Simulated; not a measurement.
# Structure optimisation: silicon, fcc

Computed with DFT, revPBE, plane waves (420 eV) with PAW, scalar-relativistic. The PAW files were generated under PBE, with cores re-solved for the functional.

k-point mesh 14×14×14, Fermi-Dirac smearing 0.1 eV, no spin polarisation. Cell and atoms relax.

Starting structure:

```yaml
crystal:
  lattice:
    - [0.0, 1.9581061854, 1.9581061854]
    - [1.9581061854, 0.0, 1.9581061854]
    - [1.9581061854, 1.9581061854, 0.0]
  atoms:
    - { symbol: Si, position: [0.0, 0.0, 0.0] }
hamiltonian:
  xc: revpbe
  pseudopotentials:
    kind: paw
    paw:
      Si: "pseudopotentials/Si.paw"
basis:
  ecutwfc: 420
  fft_grid_basis: typed
kpoints:
  mp_grid: { grid: [14, 14, 14], shift: [0, 0, 0] }
magnetization:
  spin_polarized: false
scf:
  occupations: { method: fermi_dirac, width: 0.1 }
relax:
  max_steps: 60
  f_tol: 0.01
  cell: {}
```

Task: What cell does the relaxation end in?

Result: Fm-3m with a = 3.877 Å; 14.57 Å³ per atom against 15.02 at the start (-3.0 %).

Task: How much energy does the relaxation gain?

Result: 3.2 meV per atom.

Run time: the revPBE relaxation behind this took 2.3 s of wall time on 2 threads of Intel Xeon Platinum 8488C (Sapphire Rapids). The host was shared, and the program was a development build.
